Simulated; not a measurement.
## Relaxing gold (hcp)

Method: DFT, PBE, plane waves (420 eV) with PAW, scalar-relativistic.

k-point mesh 13×13×7, Fermi-Dirac smearing 0.1 eV, no spin polarisation. Cell and atoms relax.

Starting structure:

```
Au
1.0
     2.88375    0.00000    0.00000
    -1.44187    2.49740    0.00000
     0.00000    0.00000    4.70916
Au
2
Direct
  0.33333 0.66667 0.25000
  0.66667 0.33333 0.75000
```

**Question.** The pressure at the start is 9.6 GPa. By how much does the volume change?

**Answer.** From 16.96 to 17.98 Å³ per atom, 6.0 %. The final cell has a = 2.916 Å, c = 4.885 Å (c/a = 1.676).

**Question.** How much energy does the relaxation gain?

**Answer.** 31.0 meV per atom.

Path of the relaxation (the plane waves are chosen anew near the end, which can shift the energy a little):

| step | E − E(final) (meV/atom) | V (Å³/atom) | P (GPa) | max force (eV/Å) |
| --- | --- | --- | --- | --- |
| 0 | 31.02 | 16.957 | 9.63 | 0.000 |
| 1 | 22.63 | 18.984 | -6.42 | 0.000 |
| 2 | 1.20 | 18.130 | -1.15 | 0.000 |
| 3 | 0.40 | 17.953 | 0.20 | 0.000 |
| 4 | 0.34 | 17.971 | 0.07 | 0.000 |
| 5 | 0.32 | 17.982 | 0.00 | 0.000 |
| 6 | 0.00 | 17.982 | -0.01 | 0.000 |

The PBE relaxation behind this (2 atoms in its input) took 23 s of wall time on one thread of Intel Xeon Platinum 8259CL (Skylake/Cascade Lake). Command: `dft run input.yaml --threads 1 --pin off --max-ram 3584MiB --backend cpu --events-out ev --progress --plain --runs-dir out`. The host was shared, so the time is rough. The program was a development build.
